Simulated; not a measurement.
**Th3N4 (R-3m): other levels of theory at one geometry**

An exercise on one series of results from a longer session: the logs are not shown, and one member is left open.

Program: an electronic-structure code. Level of theory: DFT at several levels, plane waves, PAW. These are calculated values, not measurements.

1 further run of the same task is left out (it didn't finish).

**The structure to begin with**

It takes space group R-3m (No. 166, trigonal). Conventional cell: a = 3.879 Å, b = 3.879 Å, c = 27.481 Å, α = 90.00°, β = 90.00°, γ = 120.00°. Th (site symmetry -3m) has 6 N at 2.54 Å as nearest neighbours. Th (site symmetry 3m) has 7 N at 2.31 to 2.91 Å as nearest neighbours. N (site symmetry 3m) has 4 Th at 2.31 to 2.45 Å as nearest neighbours. Around N (site symmetry 3m) lie 6 Th at 2.54 to 2.91 Å.

Structure file:

```cif
data_structure
_symmetry_space_group_name_H-M 'P 1'
_symmetry_Int_Tables_number 1
_cell_length_a 9.4300
_cell_length_b 9.4300
_cell_length_c 9.4300
_cell_angle_alpha 23.736
_cell_angle_beta 23.736
_cell_angle_gamma 23.736
_cell_volume 119.35
loop_
_atom_site_label
_atom_site_type_symbol
_atom_site_fract_x
_atom_site_fract_y
_atom_site_fract_z
_atom_site_occupancy
Th1 Th 0.00000 0.00000 0.00000 1
Th2 Th 0.22186 0.22186 0.22186 1
Th3 Th 0.77814 0.77814 0.77814 1
N1 N 0.13259 0.13259 0.13259 1
N2 N 0.86741 0.86741 0.86741 1
N3 N 0.37694 0.37694 0.37694 1
N4 N 0.62306 0.62306 0.62306 1
```

This cell comes from an earlier session at PBE: 17.050 Å³/atom at -0.01 GPa, on a 8×8×8 mesh, mesh gap 1.50 eV.

Levels to run: PBE+SOC; r²SCAN; PBEsol; LDA. Hardware: 4 threads of Arm Neoverse V2, shared host.

The first run:

File input.yaml:

```yaml
crystal:
  lattice:
    - [1.9393476918, 1.1196829119, 9.1602673281]
    - [-1.9393476918, 1.1196829119, 9.1602673281]
    - [0.0, -2.2393658238, 9.1602673281]
  atoms:
    - { symbol: Th, position: [0.0, 0.0, 0.0] }
    - { symbol: Th, position: [0.2218589691, 0.2218589691, 0.2218589691] }
    - { symbol: Th, position: [0.7781410309, 0.7781410309, 0.7781410309] }
    - { symbol: "N", position: [0.1325869385, 0.1325869385, 0.1325869385] }
    - { symbol: "N", position: [0.8674130615, 0.8674130615, 0.8674130615] }
    - { symbol: "N", position: [0.3769354801, 0.3769354801, 0.3769354801] }
    - { symbol: "N", position: [0.6230645199, 0.6230645199, 0.6230645199] }
basis:
  ecutwfc: 420
  ecutrho_ratio: 4
kpoints:
  mp_grid: { grid: [8, 8, 8] }
hamiltonian:
  xc: pbe
scf:
  occupations: { method: gaussian, width: 0.05 }
output:
  forces: true
  stress: true
  eigenvalues: true
  populations: true
  hubbard: { sites: [{ species: Th, l: f }] }
  dos: { projected: true, de: 0.02 }
  write_density: true
  write_potential: true
  elf: true
  volumetric_format: npy
magnetization:
  noncollinear: true
  spin_orbit: true
```

The run is started by

```sh
> dft run input.yaml --threads 4 --pin off --max-ram 6144MiB --backend cpu --events-out ev --progress --plain --runs-dir out
```

Among the steps run: PBE+SOC; r²SCAN; PBEsol; LDA.

One table of the session follows, with a row left open; its other results are not shown here.

```
  level  gap on the mesh (eV)  pressure (GPa)
    PBE                  1.50             0.0
    LDA                  1.43            -7.7
 PBEsol                  1.43            -4.9
PBE+SOC                  1.40            -0.4
 r²SCAN                     ?               ?
```

Estimate the missing values for r²SCAN.

As computed: gap on the mesh (eV): 1.85; pressure (GPa): -0.6. In the column «gap on the mesh (eV)» it is the highest.

The pressure runs from -7.7 GPa (LDA) to 0.0 GPa (PBE); a negative pressure means that level wants a smaller cell, a positive one a larger cell. The gap is widest with r²SCAN (1.85 eV) and narrowest with PBE+SOC (1.40 eV). Total energies of different levels have different zeros and can't be compared.
